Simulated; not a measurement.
Input

```yaml
crystal:
  lattice:
    - [-1.6016412095, 1.6016412095, 1.6016412095]
    - [1.6016412095, -1.6016412095, 1.6016412095]
    - [1.6016412095, 1.6016412095, -1.6016412095]
  atoms:
    - { symbol: Mo, position: [0.0, 0.0, 0.0] }
hamiltonian:
  xc: blyp
  pseudopotentials:
    kind: paw
    paw:
      Mo: "pseudopotentials/Mo.paw"
basis:
  ecutwfc: 420
  fft_grid_basis: typed
kpoints:
  mp_grid: { grid: [23, 23, 23], shift: [0, 0, 0] }
magnetization:
  spin_polarized: false
scf:
  occupations: { method: fermi_dirac, width: 0.1 }
```

Terminal output

```
Engine: dft, x86_64-unknown-linux-gnu
Pseudopotentials: kind: paw
Pseudopotential: Mo, paw, valence charge 14, recommended cutoff 420 eV (normal) 
Functional definition: BLYP
  parameter beta = 0.0042
  parameter a = 0.04918
  parameter b = 0.132
  parameter c = 0.2533
  parameter d = 0.349
  exchange = b88_x(beta = beta)
  correlation = lyp_c(a = a, b = b, c = c, d = d)
Crystal: 1 atoms, lattice volume = 16.434 Å³
Basis set: ecut = 420 eV, 321 PW (Γ), exchange–correlation on 40×40×40 points (8 copies of the dense FFT grid, shifted against one another)
Bands: 11, of which v1, the nominal top of the filled ones, is band 7 counted from 1 (6 counted from 0)
Symmetry: 48 space group operations
Space group: Im-3m (ITA 229), of the structure as read, at distance tolerance 2.5e-5 Å
k-points: 364 of 12167
Non-local potential: Mo, projectors of the file, l = 0: 3, l = 1: 2, l = 2: 2, l = 3: 1
PAW form: soft (Blöchl's): semilocal exchange-correlation on the pseudo side does not see the compensation charge
PAW frozen core: Mo, regenerated for the run's functional, and the local potential with it (the file was generated under x = pbe(κ = 0.804, μ = 0.2195149727645171), c = pbe(β = 0.06672455060314922))
PAW one-centre angular grid: Mo, 590 points (default); XC on 64 Gauss nodes
Initial density: superposition of atomic densities (neutral atoms: chi_scale 0, normalization atom), corrected by the library's trained network
Initial wavefunctions: pseudopotential atomic-orbital guess
Functional: x = b88, c = lyp
SCF iter   1: F=—  HF=-4969.088112 eV  |F-HF|=—  |Δ(HF+E_count)|=         —  Δρ=1.06e-2  dr2=2.06e-2  ethr=1.77e-3  ⟨swp⟩=5.0  Hψ=23470  notcnv=0
SCF iter   2: F=—  HF=-4969.081367 eV  |F-HF|=—  |Δ(HF+E_count)|=   6.75e-3  Δρ=2.24e-3  dr2=2.45e-4  ethr=1.47e-4  ⟨swp⟩=2.9  Hψ=9838  notcnv=0
SCF iter   3: F=—  HF=-4969.081532 eV  |F-HF|=—  |Δ(HF+E_count)|=   1.66e-4  Δρ=1.11e-3  dr2=6.66e-5  ethr=1.75e-6  ⟨swp⟩=1.5  Hψ=4743  notcnv=0
SCF iter   4: F=—  HF=-4969.081599 eV  |F-HF|=—  |Δ(HF+E_count)|=   6.73e-5  Δρ=4.46e-5  dr2=9.75e-8  ethr=4.75e-7  ⟨swp⟩=2.3  Hψ=5536  notcnv=0
iter 5 did not close the SCF: its close was put off for the readings that it lacked (scf_convergence_deferred on its scf_iter line)
SCF iter   5: F=-4969.081600 eV  HF=-4969.081600 eV  |F-HF|=5.22e-9  |Δ(HF+E_count)|=   2.95e-7  Δρ=7.87e-6  dr2=6.07e-9  ethr=6.96e-10  ⟨swp⟩=2.0  Hψ=6082  notcnv=0
SCF iter   6: F=-4969.081600 eV  HF=-4969.081600 eV  |F-HF|=5.46e-12  |Δ(HF+E_count)|=   2.29e-9  Δρ=7.81e-7  dr2=2.18e-11  ethr=4.34e-11  ⟨swp⟩=1.0  Hψ=12039  notcnv=0
SCF 1 converged in 6 iterations: F = -4969.081600 eV  dr2 = 2.18e-11
SCF converged after 6 iterations
Free energy (F): -4969.081600 eV
Harris-Foulkes:  -4969.081600 eV  (|F-HF|=5.46e-12)
Internal energy: -4969.059504 eV  (E = F + TS)
E sigma→0 (E₀):  -4969.070552 eV
Entropy (-TS):   -0.022096 eV (-22.096 meV/atom)
Fermi energy:    20.419471 eV
--- Per-component energies (eV) ---
  E_band       = -63.661019
  E_kinetic    = 440.224746
  E_local      = -823.781093  (includes V_loc(G=0)·N_el)
  E_nonlocal   = 142.994811
  E_hartree    = 272.216440
  E_xc         = -179.857124
  E_vxc        = -224.092318  (∫ρ·V_xc dr)
  E_paw        = -3217.727834  (= ΣΔE_a)
  E_vpaw       = -143.440116  (= ΣTr[D̂ρ^β])
  E_aug_tail   = 0.000029  (compensation charges beyond the density's cutoff)
  E_ewald      = -1603.217929
  E_core_change = 0.088450  (= ΣΔE_core)
  E_smearing   = -0.022096  (= −TS)
  E_closure    = 0.000000  (closes the sum)
  Σ components = -4969.081600   (vs F -4969.081600, Δ=0.00e0)
```

Cost: a run of the calculation behind this took 1 s on 4 threads (processor not recorded). The program was a development build.
